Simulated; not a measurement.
Method: DFT PBE, scalar-relativistic, plane waves, PAW. Settings: cutoff 420 eV, Γ-centred meshes spaced at most about 0.3 Å⁻¹, and about 0.25 Å⁻¹ or finer for metals (2π included), Gaussian smearing. No spin polarisation.

All energies are static (0 K, no zero-point motion).

Question: Which of these relaxed structures of MgZr₂N₂ is the lowest in energy?
A.

```cif
data_structure
_symmetry_space_group_name_H-M 'I4/mmm'
_symmetry_Int_Tables_number 139
_cell_length_a 3.2385
_cell_length_b 3.2385
_cell_length_c 13.3471
_cell_angle_alpha 90.000
_cell_angle_beta 90.000
_cell_angle_gamma 90.000
_cell_volume 139.98
loop_
_atom_site_label
_atom_site_type_symbol
_atom_site_symmetry_multiplicity
_atom_site_Wyckoff_symbol
_atom_site_fract_x
_atom_site_fract_y
_atom_site_fract_z
_atom_site_occupancy
Mg1 Mg 2 b 0.50000 0.50000 0.00000 1
Zr1 Zr 4 e 0.00000 0.00000 0.16770 1
N1 N 4 e 0.50000 0.50000 0.16550 1
```

B.

```cif
data_structure
_symmetry_space_group_name_H-M 'P6_3/mmc'
_symmetry_Int_Tables_number 194
_cell_length_a 3.2146
_cell_length_b 3.2146
_cell_length_c 15.9342
_cell_angle_alpha 90.000
_cell_angle_beta 90.000
_cell_angle_gamma 120.000
_cell_volume 142.60
loop_
_atom_site_label
_atom_site_type_symbol
_atom_site_symmetry_multiplicity
_atom_site_Wyckoff_symbol
_atom_site_fract_x
_atom_site_fract_y
_atom_site_fract_z
_atom_site_occupancy
Mg1 Mg 2 a 0.00000 0.00000 0.50000 1
Zr1 Zr 4 f 0.66667 0.33333 0.34246 1
N1 N 4 f 0.33333 0.66667 0.41625 1
```

C.

```cif
data_structure
_symmetry_space_group_name_H-M 'Cmmm'
_symmetry_Int_Tables_number 65
_cell_length_a 3.1120
_cell_length_b 15.4669
_cell_length_c 3.1804
_cell_angle_alpha 90.000
_cell_angle_beta 90.000
_cell_angle_gamma 90.000
_cell_volume 153.09
loop_
_atom_site_label
_atom_site_type_symbol
_atom_site_symmetry_multiplicity
_atom_site_Wyckoff_symbol
_atom_site_fract_x
_atom_site_fract_y
_atom_site_fract_z
_atom_site_occupancy
Mg1 Mg 2 a 0.00000 0.00000 0.00000 1
Zr1 Zr 4 j 0.50000 0.85015 0.50000 1
N1 N 4 i 0.50000 0.64504 0.00000 1
```

D.

```cif
data_structure
_symmetry_space_group_name_H-M 'P-3m1'
_symmetry_Int_Tables_number 164
_cell_length_a 3.5873
_cell_length_b 3.5873
_cell_length_c 8.2866
_cell_angle_alpha 90.000
_cell_angle_beta 90.000
_cell_angle_gamma 120.000
_cell_volume 92.35
loop_
_atom_site_label
_atom_site_type_symbol
_atom_site_symmetry_multiplicity
_atom_site_Wyckoff_symbol
_atom_site_fract_x
_atom_site_fract_y
_atom_site_fract_z
_atom_site_occupancy
Mg1 Mg 1 b 0.00000 0.00000 0.50000 1
Zr1 Zr 2 d 0.33333 0.66667 0.15690 1
N1 N 2 d 0.33333 0.66667 0.88925 1
```

Answer: A. The next of these, D, lies 263 meV/atom higher. Forms: A I4/mmm; D P-3m1; C Cmmm; B P6_3/mmc. Counting N atoms around Mg and Zr (those within 1.25 times the shortest such distance or 1.15 times the sum of covalent radii, 1.27 where that leaves under three; the shortest distance is added where it exceeds 1.18 times the sum of covalent radii): A has Mg 2, Zr 5; D has Mg 6 from 3.8 Å, Zr 4; C has Mg 2, Zr 4; B has Mg 6, Zr 3. All come from invented guesses.

Cells relaxed within their symmetry can be saddle points. Some candidate types were left out of the draw beforehand, so a known form may be missing.
